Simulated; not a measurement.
Theory: DFT PBE, scalar-relativistic, plane waves, PAW. Settings: cutoff 420 eV, Γ-centred meshes spaced at most about 0.3 Å⁻¹ (2π included), Gaussian smearing. No spin polarisation.

These are static total energies at zero pressure.

Two forms of GaAs3 were relaxed alike.

A.

Space group P3m1 (No. 156). a = 3.968 Å, b = 3.968 Å, c = 13.455 Å, α = 90.00°, β = 90.00°, γ = 120.00°
| atom | site | symmetry | x | y | z |
| --- | --- | --- | --- | --- | --- |
| Ga | 1b | 3m. | 0.3333 | 0.6667 | 0.0844 |
| Ga | 1c | 3m. | 0.6667 | 0.3333 | 0.3344 |
| As | 1b | 3m. | 0.3333 | 0.6667 | 0.2725 |
| As | 1c | 3m. | 0.6667 | 0.3333 | 0.5230 |
| As | 1a | 3m. | 0.0000 | 0.0000 | 0.0155 |
| As | 1a | 3m. | 0.0000 | 0.0000 | 0.6108 |
| As | 1b | 3m. | 0.3333 | 0.6667 | 0.7624 |
| As | 1c | 3m. | 0.6667 | 0.3333 | 0.8550 |

B.

Space group R3m:H (No. 160). a = 3.933 Å, b = 3.933 Å, c = 21.269 Å, α = 90.00°, β = 90.00°, γ = 120.00°
| atom | site | symmetry | x | y | z |
| --- | --- | --- | --- | --- | --- |
| Ga | 3a | 3m | 0.3333 | 0.6667 | 0.2816 |
| As | 3a | 3m | 0.3333 | 0.6667 | 0.1605 |
| As | 3a | 3m | 0.6667 | 0.3333 | 0.3252 |
| As | 3a | 3m | 0.6667 | 0.3333 | 0.1026 |

Question: Which is lower in energy, and by how much?

Answer: A is lower, by 45 meV/atom. A has space group P3m1 (No. 156), 22.9 Å³/atom and a gap of 0.13 eV on its mesh; B has space group R3m (No. 160), 23.7 Å³/atom and a gap of 0.30 eV. Counting As atoms around Ga (those within 1.25 times the shortest such distance or 1.15 times the sum of covalent radii), A and B both have Ga 4. A and B both hold As–As nets. Both come from invented guesses.

No dispersion correction is applied, so the spacing and binding between layers, chains or molecules are poorly described (P3m1, R3m), and this can change margins and order among such cells. Kohn–Sham gaps at this level usually fall short of measured ones. Cells relaxed within their symmetry can be saddle points.
